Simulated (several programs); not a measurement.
## HgF₂ (2H monolayer) from semi-empirical methods to plane-wave DFT

HgF₂ as a 2H monolayer, relaxed with r2SCAN in the unnamed code, was computed with several methods. The sheet's in-plane cell has a = 3.373 Å, b = 3.373 Å (γ = 120.0°), and its outermost atoms lie 2.57 Å apart along the normal. Hg has 6 F at 2.33 Å; F has 3 Hg at 2.33 Å. No spin polarisation. The prototype was imposed, so other structures may be more stable.

```cif
data_structure
_symmetry_space_group_name_H-M 'P 1'
_symmetry_Int_Tables_number 1
_cell_length_a 3.3734
_cell_length_b 3.3734
_cell_length_c 28.3424
_cell_angle_alpha 90.000
_cell_angle_beta 90.000
_cell_angle_gamma 120.000
_cell_volume 279.32
loop_
_atom_site_label
_atom_site_type_symbol
_atom_site_fract_x
_atom_site_fract_y
_atom_site_fract_z
_atom_site_occupancy
Hg1 Hg 0.33333 0.66667 0.31755 1
F1 F 0.66667 0.33333 0.36291 1
F2 F 0.66667 0.33333 0.27218 1
```
The sheet repeats along a and b alone.

Gaps and times are for a single point on this cell. Times are rough, from shared hosts (AMD EPYC 7R13 Processor; Arm Neoverse V1; NVIDIA H100 80GB HBM3), and each method has its own mesh and cell size. PM6 (MOPAC), PM7 (MOPAC), GFN1-xTB (tblite), GFN2-xTB (tblite) treat a cluster of cells at its zone centre, which samples few k points: where these miss a band edge, the gap comes out too large for that reason alone. Gaps from k meshes are read at a limited set of points (mesh, symmetry points, PBE's band edges), so each method's own least gap may be somewhat smaller. xTB and the PM methods were fitted mostly to molecules, and can miss a solid's gap by electronvolts. Minimal bases can be far off for gaps. Times of the plane-wave ladder aren't listed, since it ran on unlike processors and cards. GLLB-SC's gap includes the derivative discontinuity. d marks a direct gap, i an indirect one (no mark: not told apart), a dash a value that wasn't computed or didn't pass its checks.

```tsv
method	kind	gap (eV)	atoms computed	processor time
PM7 (MOPAC)	semi-empirical	8.57	cluster	–
PM6 (MOPAC)	semi-empirical	8.08	cluster	–
GFN1-xTB (tblite)	tight binding	1.61	cluster	–
GFN2-xTB (tblite)	tight binding	2.91	cluster	–
light PBE (260 eV and a coarse mesh)	light plane-wave	1.50 i	3	3.4 s
PBE/single zeta (GPAW)	small basis	1.32 i	3	–
LDA	semilocal	1.29 i	3	–
PBE+SOC	semilocal	1.20 i	3	–
PBE	semilocal	1.43 i	3	–
HSE06	hybrid	3.11 i	3	–
PBE0	hybrid	3.87 i	3	–
LC-ωPBE	hybrid	8.72 i	3	–
Hartree-Fock	exact exchange	12.28 i	3	–
HSE06+SOC	hybrid	2.89 i	3	–
r2SCAN	semilocal	1.82 i	3	–
GLLB-SC (GPAW)	model potential	3.40	3	–
```

Against HSE06 (3.11 eV) and with closed or daggered gaps left aside, the nearest gap at the points sampled is that of GFN2-xTB (tblite) (-0.20 eV) and the farthest that of Hartree-Fock (+9.17 eV). HSE06 is only a yardstick of convenience, and nearness to it can be luck.

Only the rows marked +SOC include spin-orbit coupling.
